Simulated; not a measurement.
Computed with DFT PBE, scalar-relativistic, plane waves, PAW. Settings: cutoff 420 eV, Γ-centred meshes spaced at most about 0.3 Å⁻¹, and about 0.25 Å⁻¹ or finer for metals (2π included), Gaussian smearing. No spin polarisation.

Temperature and zero-point effects are left out.

Two forms of Cd3SnS4 were relaxed alike.

A.

Space group P-6m2 (No. 187). a = 4.614 Å, b = 4.614 Å, c = 11.321 Å, α = 90.00°, β = 90.00°, γ = 120.00°
```
atom  site  symmetry       x       y       z
  Cd    2i       3m.  0.6667  0.3333  0.7540
  Cd    1a      -6m2  0.0000  0.0000  0.0000
  Sn    1b      -6m2  0.0000  0.0000  0.5000
   S    2g       3m.  0.0000  0.0000  0.2452
   S    1e      -6m2  0.6667  0.3333  0.0000
   S    1f      -6m2  0.6667  0.3333  0.5000
```

B.

Space group Pm-3m (No. 221). a = 5.576 Å, b = 5.576 Å, c = 5.576 Å, α = 90.00°, β = 90.00°, γ = 90.00°
```json
{"atom": "Cd", "site": "3d", "symmetry": "4/mm.m", "x": "0.0000", "y": "0.0000", "z": "0.5000"}
{"atom": "Sn", "site": "1b", "symmetry": "m-3m", "x": "0.5000", "y": "0.5000", "z": "0.5000"}
{"atom": "S", "site": "1a", "symmetry": "m-3m", "x": "0.0000", "y": "0.0000", "z": "0.0000"}
{"atom": "S", "site": "3c", "symmetry": "4/mm.m", "x": "0.5000", "y": "0.5000", "z": "0.0000"}
```

Task: Which form is favoured at zero pressure, and by what margin per atom?

Result: B is lower, by 14 meV/atom. A has space group P-6m2 (No. 187), 26.1 Å³/atom and no gap on its mesh; B has Cd and Sn ordered on rock salt sites, space group Pm-3m (No. 221), 21.7 Å³/atom and no gap. Counting S atoms around Cd and Sn (those within 1.25 times the shortest such distance or 1.15 times the sum of covalent radii), A has Cd 5, Sn 5 and B has Cd 6, Sn 6. The denser one is the lower, and pressure would at first widen the difference. In A, Cd on a site of symmetry 3m is surrounded by 5 S at 2.66–2.88 Å; Sn is surrounded by 3 S at 2.66 Å and 2 S at 2.88 Å; around S on a site of symmetry 3m lie 4 Cd at 2.66–2.78 Å and 1 Sn at 2.88 Å; 3 more sites not described. In B, around Cd lie 6 S at 2.79 Å; Sn has 6 S at 2.79 Å; S on a site of symmetry m-3m has 6 Cd at 2.79 Å; 1 more site not described. Both come from invented guesses. The lowest form computed isn't among them: it has Cd and Sn ordered on zinc blende sites, space group I-42m (No. 121), 28.0 Å³/atom and lies 33 meV/atom below the best shown.

For metals, differences of a few meV/atom aren't resolved. The zero gap of P-6m2, Pm-3m may come from the functional, which often closes small gaps. Cells relaxed within their symmetry can be saddle points. Some types were kept out of the candidates beforehand, so the set may lack a known form.
